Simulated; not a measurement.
**Calculated O-17 NMR of the central transition for TaNO under strain**

Cell: an entry of the Crystallography Open Database (COD), relaxed with PBE at fixed cell and then changed (z compressed by 2 %, ions relaxed).

```yaml
crystal:
  lattice:
    - [4.99000, 0.00000, 0.00000]
    - [0.00000, 5.05000, 0.00000]
    - [-0.88509, 0.00000, 5.02164]
  atoms:
    - { symbol: Ta, position: [0.29359, 0.04539, 0.21511] }
    - { symbol: Ta, position: [0.70641, 0.54539, 0.28489] }
    - { symbol: Ta, position: [0.70641, 0.95461, 0.78489] }
    - { symbol: Ta, position: [0.29359, 0.45461, 0.71511] }
    - { symbol: N, position: [0.44148, 0.75606, 0.48262] }
    - { symbol: N, position: [0.55852, 0.25606, 0.01738] }
    - { symbol: N, position: [0.55852, 0.24394, 0.51738] }
    - { symbol: N, position: [0.44148, 0.74394, 0.98262] }
    - { symbol: O, position: [0.06425, 0.33192, 0.33978] }
    - { symbol: O, position: [0.93575, 0.83192, 0.16022] }
    - { symbol: O, position: [0.93575, 0.66808, 0.66022] }
    - { symbol: O, position: [0.06425, 0.16808, 0.83978] }
```

Atoms are numbered from 1 in the order listed; like atoms form one site, named after its first atom.

Method: Kohn–Sham DFT, PBE, plane waves and PAW, scalar-relativistic, 420 eV cutoff, Γ-centred 6×6×6 k-points, Fermi–Dirac smearing 0.02 eV.

O-17 has I = 5/2 and Q = -25.58 mb (Pyykkö 2018); at 7.05 T its Larmor frequency is ν₀ = 40.7 MHz. Only the quadrupole interaction is simulated: positions count from each site's isotropic chemical shift, and J coupling is left out, as are shift anisotropy and dipolar coupling, which fast spinning averages.

Simulated pattern of one O site (fast magic-angle spinning, Gaussian broadening 0.06 kHz):

```tsv
offset (kHz)	height
-1.398	0
-1.360	1
-1.322	4
-1.284	9
-1.246	14
-1.208	18
-1.170	19
-1.132	19
-1.094	20
-1.056	21
-1.018	22
-0.980	23
-0.942	24
-0.904	25
-0.866	27
-0.828	29
-0.790	33
-0.752	48
-0.714	77
-0.676	98
-0.638	100
-0.600	96
-0.562	82
-0.524	66
-0.486	57
-0.448	51
-0.410	46
-0.372	43
-0.334	40
-0.296	38
-0.258	36
-0.220	34
-0.182	32
-0.144	31
-0.106	30
-0.068	28
-0.030	24
0.008	10
0.046	1
0.084	0
```

Q: Which |C_Q| and η does the pattern imply?

A: The pattern spans 1.32 kHz before broadening and its centre of gravity is at -0.589 kHz, which fixes P_Q; the places of the horns and steps fix η. That gives P_Q = 2.00 MHz, |C_Q| = 1.78 MHz and η = 0.89. The sign of C_Q can't be read from the pattern.

Without spin–orbit coupling the gradients at and beside Ta can be off by some per cent, at some sites by more. At this changed cell the PBE pressure is 8 GPa.

Time and hardware: the run behind this (12 atoms in its input) took 43 s of wall time on 4 threads of Arm Neoverse V1, with a peak memory of 0.87 GiB. Command: `dft run input.yaml --threads 4 --pin off --max-ram 8192MiB --backend cpu --events-out ev --progress --plain --runs-dir out`. The host was shared, so the time is rough. The program was a development build.
